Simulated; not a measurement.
**NiAs-type ThS**

Level of theory: DFT, LDA, scalar-relativistic, no spin polarisation; plane waves to 420 eV with PAW datasets, Γ-centred 10×10×4 mesh, 0.05 eV Gaussian smearing; PAW files: the program's generated set soft_2.

```xyz
4
Lattice="3.6294 0.0000 0.0000 -1.8147 3.1431 0.0000 0.0000 0.0000 7.8918" Properties=species:S:1:pos:R:3 pbc="T T T"
Th    0.0000    0.0000    0.0000
Th    0.0000    0.0000    3.9459
S     0.0000    2.0954    1.9730
S     1.8147    1.0477    5.9189
```

This is a trial structure; measured cells of the compound in the Crystallography Open Database are in space group Fm-3m (rock salt).

The cell above was scaled in volume, and shape and atoms were relaxed at each volume within its symmetry. Energies are counted from the cell above.

Cell and atoms are those of this level's equilibrium.

| V (Å³/atom) | ΔE (meV/atom) | P (GPa) |
| --- | --- | --- |
| 21.61 | 13.6 | 5.0 |
| 22.06 | ? | ? |
| 22.51 | 0.0 | 0.0 |
| 22.96 | 3.2 | -2.2 |
| 23.41 | 12.2 | -4.2 |

(1) Fill in the withheld row.

(2) What do the points give for the equilibrium volume, the bulk modulus and its pressure derivative (third-order Birch–Murnaghan)?

Answers:

(1) ΔE (meV/atom): 3.3, P (GPa): 2.4.

(2) V0 = 22.50 Å³/atom, B0 = 115 GPa, B0′ = 3.7.

B0·V0 = 114.5 GPa × 22.50 Å³ = 16.09 eV/atom sets the scale: near the minimum ΔE ≈ ½ B0 V0 x², with x = V/V0 − 1, and a pressure of 1.1 GPa squeezes the volume by about 1 %. At the ends of the curve: x = −4.0 % predicts 12.8 meV/atom and the run gives 13.6; x = +4.0 % predicts 13.0 meV/atom and the run gives 12.2. Compression costs more and expansion less than the parabola says, since the crystal stiffens as it shrinks; B0′ measures that.

For elements this heavy, spin–orbit coupling would shift levels and gaps; it isn't included here. The run is a metal.

Wall times with 4 atoms in the input, where recorded: LDA fixed-volume relaxation (4 runs), 11 to 13 s each; LDA single point, 13 s. They ran on 4 threads of Arm Neoverse N1. Launch command: `dft run input.yaml --threads 4 --pin off --max-ram 4096MiB --backend cpu --events-out ev --progress --plain --runs-dir out`. The times give a sense of scale, and aren't a controlled comparison. The hosts were shared, so the times are rough. The program was a development build.
